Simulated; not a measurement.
W started on an In site in zincblende InP, 64 atoms, charge −1

Computed with DFT, PBEsol, PAW, plane waves.

Command:

```sh
dft run in.yaml --threads 8 --pin off --max-ram 118750MiB --runs-dir r --events-out ev --progress --plain --backend cuda --devices 0, --max-vram 170GiB
```

The input less its lattice and atoms:

```yaml
crystal:
  symmetry: { detect: false }
kpoints:
  mp_grid: { grid: [1, 1, 1], shift: [0.25, 0.25, 0.25] }
hamiltonian:
  xc: pbesol
total_charge: -1
scf:
  occupations: { method: fermi_dirac, width: 0.01 }
relax:
  f_tol: 0.03
  max_steps: 80
  escape_saddle: false
  adjacent_minimum: "off"
output:
  forces: true
  eigenvalues: true
  populations: true
  charged_corrections: { epsilon: 12.5 }
```

Start:

```
In W P
1.0
    11.75602    0.00000    0.00000
     0.00000   11.75602    0.00000
     0.00000    0.00000   11.75602
In W P
31 1 32
Cartesian
  0.0079 0.0031 11.7216
  11.7441 11.7257 5.8910
  11.7315 5.8664 0.0174
  11.7429 5.8714 5.8493
  5.8978 11.7150 0.0161
  5.8817 11.7462 5.8677
  5.8795 5.8502 11.7363
  2.9540 2.9666 0.0268
  2.9647 2.9624 5.8750
  2.9526 8.8100 11.7329
  2.9279 8.7920 5.8748
  8.8359 2.9391 11.7231
  8.8017 2.9386 5.8938
  8.8064 8.8172 0.0296
  8.7787 8.8042 5.8785
  2.9053 11.7427 2.9302
  2.9332 0.0129 8.8409
  2.9560 5.8777 2.9272
  2.9432 5.8987 8.8164
  8.8092 11.7031 2.9372
  8.7892 11.7401 8.8013
  8.8589 5.9005 2.9889
  8.8134 5.8843 8.7993
  0.0137 2.9018 2.9581
  11.7501 2.9628 8.8318
  11.7468 8.8001 2.9286
  0.0024 8.8219 8.8007
  5.9094 2.9235 2.9404
  5.8817 2.9459 8.7905
  5.8767 8.8151 2.9505
  5.9104 8.8028 8.7886
  5.8706 5.8660 5.8834
  1.4828 1.4679 1.4244
  1.4574 1.4920 7.3358
  1.4478 7.3627 1.4533
  1.4911 7.3246 7.3581
  7.3680 1.4690 1.4400
  7.3477 1.4734 7.3853
  7.3456 7.3560 1.4629
  7.3653 7.3088 7.3201
  4.4371 4.3804 1.4729
  4.4044 4.4143 7.3811
  4.4073 10.2792 1.4591
  4.4093 10.2910 7.3846
  10.2926 4.4049 1.4974
  10.2648 4.4028 7.3241
  10.3175 10.3282 1.5043
  10.2849 10.2955 7.3208
  4.4312 1.4874 4.3996
  4.4290 1.4909 10.2909
  4.3987 7.3419 4.4256
  4.4111 7.3237 10.2996
  10.2841 1.4540 4.4213
  10.2713 1.4457 10.3030
  10.2646 7.3463 4.4044
  10.2556 7.3451 10.3188
  1.4598 4.3932 4.4143
  1.4481 4.3899 10.2784
  1.4741 10.2876 4.4188
  1.4794 10.2698 10.2707
  7.3389 4.3868 4.3955
  7.3753 4.3672 10.3043
  7.3820 10.2884 4.4114
  7.3173 10.2940 10.2530
```

Steps:

| step | energy less the first (eV) | largest force component (eV/Å) |
| --- | --- | --- |
| start | 0.000 | 1.555 |
| 1 | -1.356 | 0.382 |
| 2 | -1.423 | 0.104 |
| 3 | -1.429 | 0.018 |

A structure on the way, about -1.36 eV from the start:

```xyz
64
Lattice="11.7560 0.0000 0.0000 0.0000 11.7560 0.0000 0.0000 0.0000 11.7560" Properties=species:S:1:pos:R:3 pbc="T T T"
In    0.0102    0.0009   11.7332
In   11.7525   11.7477    5.8836
In   11.7378    5.8652    0.0104
In   11.7530    5.8688    5.8649
In    5.8823   11.7410    0.0049
In    5.8732   11.7531    5.8797
In    5.8913    5.8580   11.7497
In    2.9553    2.9580    0.0075
In    2.9708    2.9644    5.8907
In    2.9525    8.8084   11.7446
In    2.9585    8.7855    5.8703
In    8.8355    2.9396   11.7475
In    8.7870    2.9513    5.8695
In    8.8103    8.8250    0.0221
In    8.7796    8.7920    5.8906
In    2.9253   11.7532    2.9370
In    2.9430    0.0256    8.8285
In    2.9633    5.8912    2.9460
In    2.9542    5.8722    8.8042
In    8.8154   11.7399    2.9391
In    8.8008   11.7460    8.8075
In    8.8137    5.8726    2.9795
In    8.8039    5.8867    8.7978
In    0.0074    2.9079    2.9526
In   11.7520    2.9506    8.8191
In    0.0032    8.8087    2.9362
In   11.7498    8.8073    8.8090
In    5.9179    2.9347    2.9507
In    5.8660    2.9582    8.7891
In    5.8601    8.7889    2.9650
In    5.8990    8.7857    8.7823
W     5.8736    5.8604    5.8754
P     1.4760    1.4667    1.4475
P     1.4639    1.4766    7.3417
P     1.4643    7.3488    1.4556
P     1.4664    7.3330    7.3468
P     7.3665    1.4551    1.4546
P     7.3441    1.4691    7.3544
P     7.3465    7.3418    1.4769
P     7.2556    7.2285    7.2418
P     4.4270    4.3984    1.4791
P     4.5108    4.5175    7.2546
P     4.4097   10.2803    1.4701
P     4.4021   10.2849    7.3592
P    10.2886    4.3997    1.4932
P    10.2765    4.4045    7.3388
P    10.3053   10.3010    1.4748
P    10.2776   10.2764    7.3388
P     4.4134    1.4686    4.3978
P     4.4261    1.4790   10.2984
P     4.5107    7.2267    4.5237
P     4.4200    7.3330   10.2868
P    10.2773    1.4540    4.4213
P    10.2814    1.4526   10.2764
P    10.2824    7.3560    4.4108
P    10.2710    7.3527   10.2953
P     1.4731    4.3997    4.3996
P     1.4587    4.4139   10.2902
P     1.4692   10.2796    4.4209
P     1.4736   10.2745   10.2721
P     7.2293    4.5023    4.5063
P     7.3641    4.3908   10.2824
P     7.3516   10.2841    4.4093
P     7.3404   10.2723   10.2742
```

End:

```
In W P
1.0
    11.75602    0.00000    0.00000
     0.00000   11.75602    0.00000
     0.00000    0.00000   11.75602
In W P
31 1 32
Direct
  0.00036 0.99973 0.99997
  0.00026 0.99977 0.50003
  0.00020 0.49933 0.00042
  0.00001 0.49946 0.49994
  0.49992 0.99970 0.00024
  0.50004 0.99934 0.49991
  0.50033 0.49947 0.99972
  0.25058 0.25023 0.00041
  0.25271 0.25217 0.50124
  0.25116 0.74976 0.99986
  0.25298 0.74573 0.49816
  0.75037 0.25051 0.99989
  0.74602 0.25261 0.49812
  0.74980 0.74941 0.00053
  0.74804 0.74765 0.50004
  0.25033 0.99986 0.25044
  0.25099 0.99979 0.75014
  0.25260 0.50109 0.25237
  0.25268 0.49777 0.74617
  0.75031 0.99953 0.25085
  0.74969 0.00003 0.74986
  0.74606 0.49771 0.25301
  0.74815 0.49980 0.74797
  0.00030 0.24969 0.25050
  0.00018 0.25040 0.74992
  0.00018 0.74959 0.25076
  0.00040 0.74921 0.74979
  0.50175 0.25175 0.25227
  0.49816 0.25224 0.74594
  0.49807 0.74534 0.25286
  0.50017 0.74738 0.74774
  0.50098 0.50042 0.50104
  0.12506 0.12457 0.12494
  0.12608 0.12545 0.62533
  0.12607 0.62509 0.12569
  0.12482 0.62444 0.62477
  0.62577 0.12530 0.12566
  0.62492 0.12431 0.62469
  0.62494 0.62434 0.12480
  0.61654 0.61589 0.61621
  0.37525 0.37464 0.12513
  0.38586 0.38549 0.61283
  0.37586 0.87383 0.12618
  0.37447 0.87415 0.62453
  0.87425 0.37526 0.12625
  0.87465 0.37397 0.62452
  0.87514 0.87452 0.12498
  0.87417 0.87373 0.62500
  0.37511 0.12463 0.37487
  0.37587 0.12567 0.87439
  0.38590 0.61209 0.38607
  0.37454 0.62398 0.87445
  0.87424 0.12562 0.37596
  0.87512 0.12465 0.87482
  0.87468 0.62408 0.37438
  0.87424 0.62440 0.87429
  0.12520 0.37453 0.37480
  0.12601 0.37535 0.87432
  0.12603 0.87381 0.37584
  0.12521 0.87449 0.87481
  0.61245 0.38541 0.38582
  0.62463 0.37384 0.87429
  0.62451 0.87402 0.37421
  0.62485 0.87359 0.87413
```

The run converged.

Time: 3.9 s of wall time on one NVIDIA GB200 with 8 processor threads, on a host shared with other runs; peak host memory 2 GiB.

(1) How much energy did the relaxation gain, and which atom moved most?

The run had no spin, and a state with a moment may lie lower. The one k point has no symmetry partners, which can distort the end along one axis.

Results:

(1) 1.43 eV in 3 steps, from a start with small random displacements; atom 42 (P) moved 0.25 Å, the median atom 0.03 Å (drift of the whole cell removed).
